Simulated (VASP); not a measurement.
# TaS2 in VASP: work function with PBE

Aim: the work function of TaS2 with PBE.

Everything below comes from runs of VASP 6.6.1. Logs are shortened: lines on timing, memory, paths and dates and some standing lists are left out, and cuts for length are marked.

### Step 1. The structure

The cell holds a sheet with vacuum, 3 atoms: a = 3.311 Å, b = 3.311 Å, c = 19.120 Å, α = 90.00°, β = 90.00°, γ = 120.00°.

The cell was built by a generator and needn't be a form met in nature.

### Step 2. Work function, PBE, non-collinear spin, zero start, spin-orbit coupling

File INCAR:

```
PREC = Accurate ; ENCUT = 520
EDIFF = 1E-7 ; ISMEAR = 0
SIGMA = 0.08 ; LREAL = F
LASPH = T ; NELM = 100
ALGO = Normal ; ISIF = 2
LWAVE = F ; LCHARG = T
MAGMOM = 0 0 0 0 0 0 0 0 0 ; LORBIT = 11
LSORBIT = T ; GGA_COMPAT = F
LMAXMIX = 4 ; LDIPOL = T
IDIPOL = 3 ; DIPOL = 0.5 0.5 0.500
GGA = PE ; LVHAR = T
LVACPOTAV = T ; KPAR = 4
```

File KPOINTS:

```
regular mesh
0
Gamma
  12 12 1
```

File POSCAR:

```
TaS2                                    
1.0
    3.3112064141      0.0000000000      0.0000000000
   -1.6556032070      2.8675888712      0.0000000000
    0.0000000000      0.0000000000     19.1200000000
  S               Ta            
     2     1
Direct
     0.6666669999999968    0.3333330000000032    0.4180090754150001
     0.6666669999999968    0.3333330000000032    0.5819909245850000
     0.3333330000000032    0.6666669999999968    0.5000000000000000
```

Potentials or basis: VASP PAW PBE potentials, release 64 (S, Ta_pv).

Started as:

```bash
> cat potpaw_PBE.64/S/POTCAR potpaw_PBE.64/Ta_pv/POTCAR > POTCAR
> mpirun -np 4 vasp_ncl > vasp.out
```

OUTCAR:

```text
PREC = Accurate
   ENCUT = 520
   EDIFF = 1E-7
   ISMEAR = 0
   LREAL = F
   LASPH = T
   NELM = 100
   ISIF = 2
   LORBIT = 11
   LSORBIT = T
   GGA = PE

 ion  position               nearest neighbor table
   1  0.667  0.333  0.418-   3 2.47   3 2.47   3 2.47
   2  0.667  0.333  0.582-   3 2.47   3 2.47   3 2.47
   3  0.333  0.667  0.500-   1 2.47   2 2.47   1 2.47   2 2.47   1 2.47   2 2.47

  LATTYP: Found a hexagonal cell.
 ALAT       =     3.3112064141
 C/A-ratio  =     5.7743304430

  Lattice vectors:

 A1 = (   3.3112064141,   0.0000000000,   0.0000000000)
 A2 = (  -1.6556032070,   2.8675888712,   0.0000000000)
 A3 = (   0.0000000000,   0.0000000000,  19.1200000000)

Analysis of symmetry for initial positions (statically):
=====================================================================
 Subroutine PRICEL returns:
 Original cell was already a primitive cell.

 Routine SETGRP: Setting up the symmetry group for a
 hexagonal supercell.

 Subroutine GETGRP returns: Found 12 space group operations
 (whereof 12 operations were pure point group operations)
 out of a pool of 24 trial point group operations.

The static configuration has the point symmetry D_3h.

Analysis of symmetry for dynamics (positions and initial velocities):
=====================================================================
 Subroutine PRICEL returns:
 Original cell was already a primitive cell.

 Routine SETGRP: Setting up the symmetry group for a
 hexagonal supercell.

 Subroutine GETGRP returns: Found 12 space group operations
 (whereof 12 operations were pure point group operations)
 out of a pool of 24 trial point group operations.

The dynamic configuration has the point symmetry D_3h.

Analysis of structural, dynamic, and magnetic symmetry:
=====================================================================
 Subroutine PRICEL returns:
 Original cell was already a primitive cell.

 Routine SETGRP: Setting up the symmetry group for a
 hexagonal supercell.

 Subroutine GETGRP returns: Found 12 space group operations
 (whereof 12 operations were pure point group operations)
 out of a pool of 24 trial point group operations.

The overall configuration has the point symmetry D_3h.

 Subroutine INISYM returns: Found 12 space group operations
 (whereof 12 operations are pure point group operations),
 and found     1 'primitive' translations

----------------------------------------------------------------------------------------

                                     Primitive cell

  volume of cell :     181.5478

  direct lattice vectors                    reciprocal lattice vectors
     3.311206414  0.000000000  0.000000000     0.302004730  0.174362512  0.000000000
    -1.655603207  2.867588871  0.000000000     0.000000000  0.348725025  0.000000000
     0.000000000  0.000000000 19.120000000     0.000000000  0.000000000  0.052301255

  length of vectors
     3.311206414  3.311206414 19.120000000     0.348725025  0.348725025  0.052301255

  position of ions in fractional coordinates (direct lattice)
     0.666667000  0.333333000  0.418009075
     0.666667000  0.333333000  0.581990925
     0.333333000  0.666667000  0.500000000

  ion indices of the primitive-cell ions
   primitive index   ion index
                 1           1
                 2           2
                 3           3

----------------------------------------------------------------------------------------

 KPOINTS: regular mesh

Automatic generation of k-mesh.
 Grid dimensions read from file:
 generate k-points for:   12   12    1

 Generating k-lattice:

  Cartesian coordinates                     Fractional coordinates (reciprocal lattice)
     0.025167061  0.014530209  0.000000000     0.083333333  0.000000000  0.000000000
     0.000000000  0.029060419  0.000000000     0.000000000  0.083333333  0.000000000
     0.000000000  0.000000000  0.052301255     0.000000000  0.000000000  1.000000000

  Length of vectors
     0.029060419  0.029060419  0.052301255

  Shift w.r.t. Gamma in fractional coordinates (k-lattice)
[... 36 lines left out ...]
   total plane-waves  NPLWV = 112896
   dimension x,y,z NGX =    28 NGY =   28 NGZ =  144
   dimension x,y,z NGXF=    56 NGYF=   56 NGZF=  288
   ions per type =               2   1
   NGX,Y,Z   is equivalent  to a cutoff of  14.06, 14.06, 12.52 a.u.
   NGXF,Y,Z  is equivalent  to a cutoff of  28.12, 28.12, 25.04 a.u.
 SYSTEM =  unknown system
   PREC   = accura    normal or accurate (medium, high low for compatibility)
   ISTART =      0    job   : 0-new  1-cont  2-samecut
   ICHARG =      2    charge: 1-file 2-atom 10-const
   ISPIN  =      1    spin polarized calculation?
   LNONCOLLINEAR =      T non collinear calculations
   LSORBIT =      T    spin-orbit coupling
   LASPH  =      T    aspherical Exc in radial PAW
   ENCUT  =  520.0 eV  38.22 Ry    6.18 a.u.   6.16  6.16 35.55*2*pi/ulx,y,z
   NELM   =    100;   NELMIN=  2; NELMDL= -5     # of ELM steps
   EDIFF  = 0.1E-06   stopping-criterion for ELM
   LREAL  =      F    real-space projection
   EDIFFG = 0.1E-05   stopping-criterion for IOM
   NSW    =      0    number of steps for IOM
   IBRION =     -1    ionic relax: 0-MD 1-quasi-New 2-CG
   NFREE  =      0    steps in history (QN), initial steepest desc. (CG)
   ISIF   =      2    stress and relaxation
   ISYM   =      2    0-nonsym 1-usesym 2-fastsym
   POTIM  = 0.5000    time-step for ionic-motion
   TEBEG  =    0.0;   TEEND  =   0.0 temperature during run
   PSTRESS=    0.0 pullay stress
   NELECT =      23.0000    total number of electrons
   NUPDOWN=      -1.0000    fix difference up-down
   EMIN   =  10.00;   EMAX   =-10.00  energy-range for DOS
   EFERMI =   0.00;   METHOD = LEGACY
   ISMEAR =     0;   SIGMA  =   0.08  broadening in eV -4-tet -1-fermi 0-gaus
   EFERMI_NEDOS =   21; number of points for ismear=-14 and -15
   IALGO  =     38    algorithm
   IMIX   =      4    mixing-type and parameters
     AMIX     =   0.40;   BMIX     =  1.00
     AMIX_MAG =   1.60;   BMIX_MAG =  1.00
  volume/ion in A,a.u.               =      60.52       408.38
  Fermi-wavevector in a.u.,A,eV,Ry     =   0.822218  1.553767  9.198121  0.676043
  Thomas-Fermi vector in A             =   1.933515
   LORBIT       =     11    0 simple, 1 ext, 2 COOP (PROOUT), +10 PAW based schemes
   GGA     = PE    functional components
   LHFCALC =     F    Hartree Fock is set to
   AEXX    =    0.0000 exact exchange contribution
   IVDW    =     0    specifies the selected vdW correction
   LEPSILON=     F    determine dielectric tensor
   LRPA    =     F    only Hartree local field effects (RPA)
 Gauss-broadening in eV      SIGMA  =   0.08
  energy-cutoff  :      520.00
  volume of cell :      181.55
 maximum number of plane-waves:      9852
 NGX is ok and might be reduce to    28
   NGX = 13   NGY = 13   NGZ = 71

 dipolmoment           0.000000      0.000000      0.000000 electrons x Angstroem

 number of electron      22.9999997 magnetization      -0.0000000     -0.0000000     -0.0000000

 number of electron      22.9999997 magnetization      -0.0000000     -0.0000000      0.0000000

 number of electron      22.9999997 magnetization       0.0000000     -0.0000000      0.0000000

 number of electron      22.9999997 magnetization       0.0000000      0.0000000      0.0000000

 dipolmoment           0.000000      0.000000     -0.000000 electrons x Angstroem

 Free energy of the ion-electron system (eV)
  ---------------------------------------------------
  ext. energy  EPLUGINS =         0.00000000
  ---------------------------------------------------
  free energy    TOTEN  =       -23.89608031 eV

  energy without entropy =      -23.88699658  energy(sigma->0) =      -23.89153844

 E-fermi :  -2.5009     XC(G=0):  -3.8527

 val. band max:       -2.5159220331   @ k =   0.2500   0.2500   0.0000
 cond. band min:      -2.5000510008   @ k =   0.4167   0.0833   0.0000
 fundamental gap:      0.0158710323
 Fermi energy:        -2.5009217075

 k-point     1 :       0.0000    0.0000    0.0000
  band No.  band energies     occupation
      1     -42.2513      1.00000
      2     -42.2513      1.00000
      3     -34.5128      1.00000
      4     -34.5128      1.00000
      5     -34.3765      1.00000
      6     -34.3765      1.00000
[... 781 lines left out ...]
     29       1.5333      0.00000
     30       1.5613      0.00000

 [... further k-points ...]

------------------------ aborting loop because EDIFF is reached ----------------------------------------

  FORCE on cell =-STRESS in cart. coord.  units (eV):
  Direction    XX          YY          ZZ          XY          YZ          ZX
  --------------------------------------------------------------------------------------
  -------------------------------------------------------------------------------------
  Total        0.9732531      0.9732531      0.2552840      0.0000000     -0.0000000      0.0000000
  in kB        8.5890541      8.5890541      2.2529062      0.0000000     -0.0000000      0.0000000
  external PRESSURE =       6.4770048 kB  Pullay stress =       0.0000000 kB

 VOLUME and BASIS-vectors are now :
 -----------------------------------------------------------------------------
  energy-cutoff  :      520.00
  volume of cell :      181.55
      direct lattice vectors                 reciprocal lattice vectors
     3.311206414  0.000000000  0.000000000     0.302004730  0.174362512  0.000000000
    -1.655603207  2.867588871  0.000000000     0.000000000  0.348725025  0.000000000
     0.000000000  0.000000000 19.120000000     0.000000000  0.000000000  0.052301255

 POSITION                                       TOTAL-FORCE (eV/Angst)
 -----------------------------------------------------------------------------------
      1.65560      0.95586      7.99233         0.000000     -0.000000     -0.088986
      1.65560      0.95586     11.12767         0.000000     -0.000000      0.088986
     -0.00000      1.91173      9.56000        -0.000000      0.000000      0.000000
 -----------------------------------------------------------------------------------
    total drift:                               -0.001266      0.000731      0.000000

  FREE ENERGIE OF THE ION-ELECTRON SYSTEM (eV)
  ---------------------------------------------------
  free  energy   TOTEN  =       -23.8960803139 eV

  energy  without entropy=      -23.8869965751  energy(sigma->0) =      -23.89153844

 vacuum level on the upper side and lower side of the slab         3.376         3.376

 Spin-Orbit-Coupling matrix elements

 Ion:    1  E_soc:     -0.0041603
 l=   1
     0.0000000    -0.0006073    -0.0008655
    -0.0006073     0.0000000    -0.0006073
    -0.0008655    -0.0006073     0.0000000
 l=   2
     0.0000000     0.0000000     0.0000000     0.0000000     0.0000000
     0.0000000     0.0000000     0.0000000     0.0000000     0.0000000
     0.0000000     0.0000000     0.0000000     0.0000000     0.0000000
     0.0000000     0.0000000     0.0000000     0.0000000     0.0000000
     0.0000000     0.0000000     0.0000000     0.0000000     0.0000000
 l=   3
     0.0000000     0.0000000     0.0000000     0.0000000     0.0000000     0.0000000     0.0000000
     0.0000000     0.0000000     0.0000000     0.0000000     0.0000000     0.0000000     0.0000000
     0.0000000     0.0000000     0.0000000     0.0000000     0.0000000     0.0000000     0.0000000
     0.0000000     0.0000000     0.0000000     0.0000000     0.0000000     0.0000000     0.0000000
[... 29 lines left out ...]
 l=   2
     0.0000000    -0.0030748     0.0000000    -0.0030748    -0.0213679
    -0.0030748     0.0000000    -0.0092088    -0.0026751    -0.0030748
     0.0000000    -0.0092088     0.0000000    -0.0092088     0.0000000
    -0.0030748    -0.0026751    -0.0092088     0.0000000    -0.0030748
    -0.0213679    -0.0030748     0.0000000    -0.0030748     0.0000000
 l=   3
     0.0000000     0.0000000     0.0000000     0.0000000     0.0000000     0.0000000     0.0000000
     0.0000000     0.0000000     0.0000000     0.0000000     0.0000000     0.0000000     0.0000000
     0.0000000     0.0000000     0.0000000     0.0000000     0.0000000     0.0000000     0.0000000
     0.0000000     0.0000000     0.0000000     0.0000000     0.0000000     0.0000000     0.0000000
     0.0000000     0.0000000     0.0000000     0.0000000     0.0000000     0.0000000     0.0000000
     0.0000000     0.0000000     0.0000000     0.0000000     0.0000000     0.0000000     0.0000000
     0.0000000     0.0000000     0.0000000     0.0000000     0.0000000     0.0000000     0.0000000

 total charge

# of ion       s       p       d       tot
------------------------------------------
    1        1.352   2.384   0.000   3.736
    2        1.352   2.384   0.000   3.736
    3        0.299   6.217   2.308   8.824
--------------------------------------------------
tot          3.003  10.985   2.308  16.296

 magnetization (x)

# of ion       s       p       d       tot
------------------------------------------
    1       -0.000  -0.000   0.000  -0.000
    2        0.000  -0.000   0.000  -0.000
    3        0.000  -0.000   0.000   0.000
--------------------------------------------------
tot          0.000  -0.000   0.000  -0.000

 magnetization (y)

# of ion       s       p       d       tot
------------------------------------------
    1        0.000   0.000   0.000   0.000
    2       -0.000   0.000   0.000  -0.000
    3        0.000   0.000  -0.000  -0.000
--------------------------------------------------
tot         -0.000   0.000  -0.000  -0.000

 magnetization (z)

# of ion       s       p       d       tot
------------------------------------------
    1       -0.000   0.000   0.000   0.000
    2       -0.000   0.000   0.000   0.000
    3        0.000   0.000   0.000   0.000
--------------------------------------------------
tot          0.000   0.000   0.000   0.000
```

It took 4.2 min on 4 MPI ranks of Intel Xeon Platinum 8375C at 2.90GHz (Ice Lake), shared host; peak memory 0.99 GiB.

Results:

| Property | Result |
| --- | --- |
| Free energy | -23.8961 eV |
| Largest force | 0.089 eV/Å |
| Net moment | 0.00 μB per cell |
| Valence electrons inside the program's atomic spheres | S 3.74; Ta 8.82 |
| Work function of the upper face | 5.88 eV |
| Work function of the lower face | 5.88 eV |

Forces on the atoms (eV/Å):
```
S    0.000  0.000 -0.089
S    0.000  0.000  0.089
Ta   0.000  0.000  0.000
```

Moments on the atoms (μB; x, y, z):
```
S   0.00 0.00 0.00
S   0.00 0.00 0.00
Ta  0.00 0.00 0.00
```
